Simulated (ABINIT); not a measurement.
Here is an ABINIT 10.8.3 (patched build) calculation.

Contents of run.abi:

```
pp_dirpath "./"
pseudos "Sb.upf, Bi.upf, Se.upf"

acell 9.1750426586 9.1049943285 8.8363784419
rprim
     0.9999164850     0.0002265601    -0.0129217533
    -0.5036070334     0.8638949068     0.0080960442
    -0.0130987741     0.0018417411     0.9999125112
ntypat 3
znucl 51 83 34
natom 3
typat 1 2 3
xcart
     4.5298650588     2.6314423425     4.3633357322
     0.0000000000     0.0000000000     0.0000000000
    -0.0566735623     5.2526689042     4.4274264249
chkprim 0
chksymtnons 0
tolsym 1.0e-6

ecut 1088.455450 eV

kptopt 1
ngkpt 5 5 4
nshiftk 1
shiftk 0.0 0.0 0.0

ixc 1

nband 28
occopt 3
tsmear 0.05 eV

nstep 100
tolvrs 1.0e-10

iomode 3
prtwf 0
prtden 0
prteig 0
prtebands 0
enunit 1
```

Potentials or basis: PseudoDojo NC SR LDA v0.4.1 standard.

Launch:

```sh
$ abinit run.abi > log 2>&1
```

Question: What does it give for the pressure?

Answer: -5.0 GPa.

Question: What does it give for the largest force?

Answer: 0.064 eV/Å.

Question: What does it give for the band gap on the k mesh?

Answer: None (metal or under the smearing width).

Stress tensor (GPa, compression positive):
```
-3.22  0.00 -0.32
 0.00 -3.43  0.04
-0.32  0.04 -8.28
```

Caveat: spin-orbit coupling is left out, which moves the levels of the heavy elements.

The LDA-Teter single point behind this (3 atoms in its input) took 4.1 min of wall time on one thread of AMD EPYC 9R45 (Zen 5). The host was shared with other jobs.
